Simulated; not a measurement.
Theory: DFT PBE, scalar-relativistic, plane waves, PAW. All cells share a 420 eV cutoff and Γ-centred k meshes spaced at most about 0.3 Å⁻¹ (about 0.25 or finer for metals, 2π included). No spin polarisation.

All energies are static (0 K, no zero-point motion).

Compare these two cells of Al4GaRu2, each relaxed at this level.

A.

Space group C2/m (No. 12). a = 6.740 Å, b = 7.531 Å, c = 4.382 Å, α = 90.00°, β = 93.05°, γ = 90.00°
| atom | site | symmetry | x | y | z |
| --- | --- | --- | --- | --- | --- |
| Al | 8j | 1 | 0.6597 | 0.3150 | 0.2561 |
| Ga | 2b | 2/m | 0.5000 | 0.0000 | 0.0000 |
| Ru | 4i | m | 0.8373 | 0.0000 | 0.2423 |

B.

Space group P4/mbm (No. 127). a = 8.690 Å, b = 8.690 Å, c = 2.837 Å, α = 90.00°, β = 90.00°, γ = 90.00°
```csv
atom,site,symmetry,x,y,z
Al,8i,m..,0.7947,0.0649,0.0000
Ga,2d,m.mm,0.5000,0.0000,0.0000
Ru,4h,m.2m,0.6784,0.8216,0.5000
```

**Question.** Which is lower in energy, and by how much?

**Answer.** A is lower, by 169 meV/atom. A has space group C2/m (No. 12), 15.9 Å³/atom and no gap on its mesh; B has space group P4/mbm (No. 127), 15.3 Å³/atom and no gap. Counting all near atoms (those within 1.25 times the shortest distance at each site; a plus sign parts nearer from farther groups), A has Al 11, Ga 2+8, Ru 9+1 and B has Al 10, Ga 10, Ru 12. The lower one is the more open, so pressure narrows the difference. Both come from invented guesses.

Cells relaxed within their symmetry can be saddle points.
